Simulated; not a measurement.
Method: DFT PBE, scalar-relativistic, plane waves, PAW. All cells share a 420 eV cutoff and Γ-centred k meshes spaced at most about 0.3 Å⁻¹ (about 0.25 or finer for metals, 2π included). No spin polarisation.

Each guess is relaxed in cell and atoms at zero pressure, on a coarse mesh first where it starts far from rest and then on a converged one. The steps can't lower the symmetry of the start, but it can rise. Energies are static (0 K, no zero-point motion).

Two unrelaxed guesses for Hf₃Si₂N:

A.

```xyz
6
Lattice="3.2954 0.0000 0.0000 0.0000 3.2954 0.0000 0.0000 0.0000 9.5116" Properties=species:S:1:pos:R:3 pbc="T T T"
Hf    0.0000    0.0000    6.4174
Hf    0.0000    0.0000    3.1148
Hf    1.6477    1.6477    7.8469
Si    0.0000    0.0000    9.5110
Si    1.6477    1.6477    4.7708
N     1.6477    1.6477    1.6297
```

B.

```xyz
6
Lattice="4.0771 0.0000 0.0000 -2.0385 3.5308 0.0000 0.0000 0.0000 8.8817" Properties=species:S:1:pos:R:3 pbc="T T T"
Hf    2.0386    1.1769    4.4408
Hf    0.0000    0.0000    0.0000
Hf    0.0000    0.0000    4.4408
Si    0.0000    2.3539    2.2353
Si    0.0000    2.3539    6.6464
N     2.0386    1.1769    0.0000
```

**Question.** Where do they end, and which end is lower?

**Answer.** A ends lower, by 0.80 eV/atom. A: P4mm at 17.2 Å³/atom → P4mm at 17.3 Å³/atom; B: P-6m2 at 21.3 Å³/atom → P-6m2 at 16.2 Å³/atom. Counting Hf or Si atoms around N (for each partner element, those within 1.25 times its shortest distance or 1.15 times the sum of covalent radii, where it is the nearest in units of that sum or under 1.3), the end of A and the end of B both have N 5. End of A. Conventional cell: a = 3.127 Å, c = 10.589 Å. Hf on its first site has 4 Si at 2.75 Å and 8 Hf at 3.13–3.21 Å; Si on its first site has 1 Hf at 2.71 Å, 4 Hf at 2.88 Å and 4 Si at 3.13 Å; N has 1 Si at 1.85 Å and 4 Hf at 2.22 Å; 3 more sites not described. End of B. Conventional cell: a = 4.517 Å, c = 5.516 Å. Hf on its first site has 3 Hf at 2.61 Å, 2 N at 2.76 Å and 6 Si at 2.92 Å; Si is surrounded by 1 Si at 2.65 Å, 1 Si at 2.87 Å, 9 Hf at 2.92–2.98 Å and 3 N at 2.98 Å; N is surrounded by 5 Hf at 2.61–2.76 Å and 6 Si at 2.98 Å; 2 more sites not described.

Ends held by symmetry can be saddle points. Neither end is the lowest form computed: that has space group R-3m (No. 166) and lies 50 meV/atom below the better end. These runs have no spin–orbit coupling, which can matter for Hf. Some structure types and database cells were kept out of the candidates from the start, so a known form may be missing.
